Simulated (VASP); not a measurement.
# Ti, band structure: which settings are enough?

Ti, Im-3m (no. 229), 1 atom in the cell. PBE; PAW potentials Ti_sv (PBE set). VASP 6.6.1.

Wanted: band energies at the path's corners within 0.02 eV.

What the run is for: bands; Route: KPOINTS_OPT.

Band energies at the path's corners: the two highest filled and two next bands alone, counted from the Fermi level of the mesh, whose own shifts they hold.

POSCAR:
```
Ti
1.0
   -1.6410000000      1.6410000000      1.6410000000
    1.6410000000     -1.6410000000      1.6410000000
    1.6410000000      1.6410000000     -1.6410000000
Ti
1
Direct
    0.0000000000      0.0000000000      0.0000000000
```

The series start from Plane-wave cutoff (eV): 320; Smearing width (eV): 0.03; k-point mesh: 13 × 13 × 13; Precision mode (PREC): Accurate; Bands in all (NBANDS): 20; Aspherical gradient terms in the spheres (LASPH): yes. Each series keeps the choices made before it, and each single choice may use up half of a tolerance.

## Plane-wave cutoff (eV)

| Plane-wave cutoff (eV) | Band energies at the path's corners, largest deviation (eV) | Time (s) |
|---|---|---|
| 220 | 0.138 | 4.6 |
| 280 | 0.086 | 5.5 |
| 320 | 0.082 | 11 |
| 360 | 0.060 | 11 |
| 440 | 0.008 | 13 |
| 550 (reference) | 0.000 | 15 |

Chosen: 440, the loosest value from which every tighter one stays within half of the tolerance.

## Smearing width (eV)

| Smearing width (eV) | Band energies at the path's corners, largest deviation (eV) | Time (s) |
|---|---|---|
| 0.15 | 0.022 | 13 |
| 0.1 | 0.017 | 12 |
| 0.07 | 0.014 | 11 |
| 0.05 | 0.010 | 11 |
| 0.03 | 0.003 | 13 |
| 0.02 (reference) | 0.000 | 12 |

Chosen: 0.03.

These runs use the 13 × 13 × 13 mesh, and narrower widths need denser meshes.

## k-point mesh

| k-point mesh | Band energies at the path's corners, largest deviation (eV) | Time (s) |
|---|---|---|
| 5 × 5 × 5 | 0.046 | 5.3 |
| 7 × 7 × 7 | 0.061 | 6.1 |
| 8 × 8 × 8 | 0.013 | 7.1 |
| 10 × 10 × 10 | 0.001 | 8.5 |
| 13 × 13 × 13 | 0.014 | 13 |
| 16 × 16 × 16 | 0.004 | 17 |
| 19 × 19 × 19 | 0.002 | 22 |
| 22 × 22 × 22 | 0.006 | 30 |
| 26 × 26 × 26 (reference) | 0.000 | 45 |

Chosen: 16 × 16 × 16.

## Precision mode (PREC)

| Precision mode (PREC) | Band energies at the path's corners, largest deviation (eV) | Time (s) |
|---|---|---|
| SingleN | 0.001 | 7.4 |
| Normal | 0.000 | 8.1 |
| Accurate (reference) | 0.000 | 17 |

Chosen: SingleN.

## Bands in all (NBANDS)

| Bands in all (NBANDS) | Band energies at the path's corners, largest deviation (eV) | Time (s) |
|---|---|---|
| 11 | 0.000 | 5.1 |
| 12 | 0.000 | 5.6 |
| 13 | 0.000 | 5.5 |
| 15 | 0.000 | 6.8 |
| 20 | 0.000 | 7.4 |
| 30 (reference) | 0.000 | 12 |

Chosen: 11.

## Aspherical gradient terms in the spheres (LASPH)

| Aspherical gradient terms in the spheres (LASPH) | Band energies at the path's corners, largest deviation (eV) | Time (s) |
|---|---|---|
| yes | 0.000 | 5.1 |
| no | 0.001 | 4.7 |

Chosen: yes; no other choice that stays within half of the tolerance saves 30 % of the time.

## All choices together

| Input | Band energies at the path's corners, largest deviation (eV) | Time (s) |
|---|---|---|
| the program's defaults (naive) | 0.072 | 1.5 |
| chosen settings | 0.009 | 5.1 |
| reference settings throughout | 0.000 | 95 |

The tolerance is met.

## The input

INCAR:
```
SYSTEM = Ti
GGA = PE ; ISMEAR = -1
SIGMA = 0.03 ; LWAVE = .FALSE.
LCHARG = .FALSE. ; NBANDS = 11
PREC = SingleN ; LASPH = .TRUE.
LREAL = .FALSE. ; ALGO = Normal
EDIFF = 1E-6 ; NELM = 120
GGA_COMPAT = .FALSE. ; ENCUT = 440
LMAXMIX = 4
```

KPOINTS:
```
Automatic mesh
0
Gamma
  16 16 16
  0 0 0
```

KPOINTS_OPT:
```
path GHNGPH,PN
12
line-mode
reciprocal
 0.0000000000  0.0000000000  0.0000000000  G
 0.5000000000 -0.5000000000  0.5000000000  H

 0.5000000000 -0.5000000000  0.5000000000  H
 0.0000000000  0.0000000000  0.5000000000  N

 0.0000000000  0.0000000000  0.5000000000  N
 0.0000000000  0.0000000000  0.0000000000  G

 0.0000000000  0.0000000000  0.0000000000  G
 0.2500000000  0.2500000000  0.2500000000  P

 0.2500000000  0.2500000000  0.2500000000  P
 0.5000000000 -0.5000000000  0.5000000000  H

 0.2500000000  0.2500000000  0.2500000000  P
 0.0000000000  0.0000000000  0.5000000000  N
```

Commands:
```
cat potpaw_PBE.64/Ti_sv/POTCAR > POTCAR
mpirun -np 1 vasp_std > vasp.out
```

The chosen input took VASP 6.6.1 5.1 s on 1 core (Intel Xeon 6975P-C (Granite Rapids)), a shared host.

## An input that fails: mixing far too strong

VASP's message: ERROR FEXCP: supplied Exchange-correletion table is too small, maximal index : 4082.

Changes against the starting input:
```
- NELM = 120
+ NELM = 79
+ IMIX = 1
+ AMIX = 1.5
+ BMIX = 0.0001
```
